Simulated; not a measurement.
# AlNi (Pm-3m): a single-point run

The task is a single-point run on AlNi (Pm-3m). The structure is shown as the input types it.

Program: an electronic-structure code. Level of theory: DFT PBE, spin-orbit coupling, plane waves, PAW. These are calculated values, not measurements.

1 further run of the same task is left out (set aside as unsound or not needed).

**What is known from experiment.**

The values below are compiled ones for bulk nickel aluminide in the ordered CsCl-type (B2) structure, space group Pm-3m. This phase exists over a range of several atomic per cent about the equiatomic composition, and its cell size and density vary with the nickel content, so the figures are not fine tests of a calculation on stoichiometric NiAl.

Measurements of the cubic cell give a = 2.881 Å [5] and, to fewer figures, 2.88 Å [6]. A third value, 2.865 Å [4], is old and clearly too small for stoichiometric NiAl; 2.881 Å also lies slightly below the modern stoichiometric value.

Density determinations give 5.85 g/cm³ [3], 5.86 g/cm³ [7] and 5.9 g/cm³ [8]. An ideal stoichiometric crystal with the usual cell would have a density of about 5.9 g/cm³.

Elastic measurements give a Young's modulus of 184 GPa at room temperature [2], and the same figure is listed for 20 °C [3]; the two entries may go back to one measurement. An elastic modulus of 293 GPa [1] is unusual, being about half as large again as the accepted polycrystalline value of roughly 190 GPa. Single crystals of NiAl are strongly anisotropic, so a calculated modulus should be averaged over orientations before it is compared with 184 GPa. Thermal softening places the room-temperature modulus somewhat below that of the static lattice.

Sources

[1] a printed reference work, on brazing of ceramics and intermetallic compounds
[2] a printed reference work, on mechanical alloying synthesis of intermetallic compounds
[3] a printed reference work, on stiffness and oxidation resistance of intermetallic compounds
[4] a printed reference work, on lattice parameters of common binary compounds
[5] a printed reference work, on crystal structures of wurtzite, nickel arsenide, caesium chloride compounds
[6] a printed reference work, on crystal lattice parameters listed by structure type
[7] a printed reference work, on refractory metal alloys and structural intermetallic compounds
[8] a printed reference work, on intermetallics and metal matrix composite materials

This is context; the session makes no direct comparison.

**1. The structure to begin with**

It takes space group Pm-3m (No. 221, cubic). The conventional cell has a = 2.893 Å, b = 2.893 Å, c = 2.893 Å, α = 90.00°, β = 90.00°, γ = 90.00°. Around Al (site symmetry m-3m) lie 8 Ni at 2.51 Å. Around Ni (site symmetry m-3m) lie 8 Al at 2.51 Å.

Structure file:

```
CELL_PARAMETERS angstrom
2.89337 0.00000 0.00000
0.00000 2.89337 0.00000
0.00000 0.00000 2.89337
ATOMIC_POSITIONS crystal
Al 0.00000 0.00000 0.00000
Ni 0.50000 0.50000 0.50000
```

**2. The calculation**

Input file input.yaml:

```yaml
crystal:
  lattice:
    - [2.8933713769, 0.0, 0.0]
    - [0.0, 2.8933713769, 0.0]
    - [0.0, 0.0, 2.8933713769]
  atoms:
    - { symbol: Al, position: [0.0, 0.0, 0.0] }
    - { symbol: Ni, position: [0.5, 0.5, 0.5], spin: 0.8, spin_axis: [0.0, 0.0, 1.0] }
basis:
  ecutwfc: 420
  ecutrho_ratio: 4
kpoints:
  mp_grid: { grid: [12, 12, 12] }
hamiltonian:
  xc: pbe
scf:
  occupations: { method: gaussian, width: 0.05 }
  max_iter: 60
output:
  forces: true
  stres: true
magnetization:
  noncollinear: true
  spin_orbit: true
```

Command:

```
dft run input.yaml --threads 4 --pin off --max-ram 7168MiB --backend cpu --events-out ev --progress --plain --runs-dir out
```

Q: Will this input give a usable result? If not, why, and what should change?

Nothing was computed: the input was turned down at the start. It says: «line 21 column 3: unknown field `stres`, expected one of write_density, write_potential, write_potential_components, volumetric_format, ...»

Look at the input: output.stres is true. One keyword is written wrongly, so the input can't be read.

Fix: correct the name of the key.
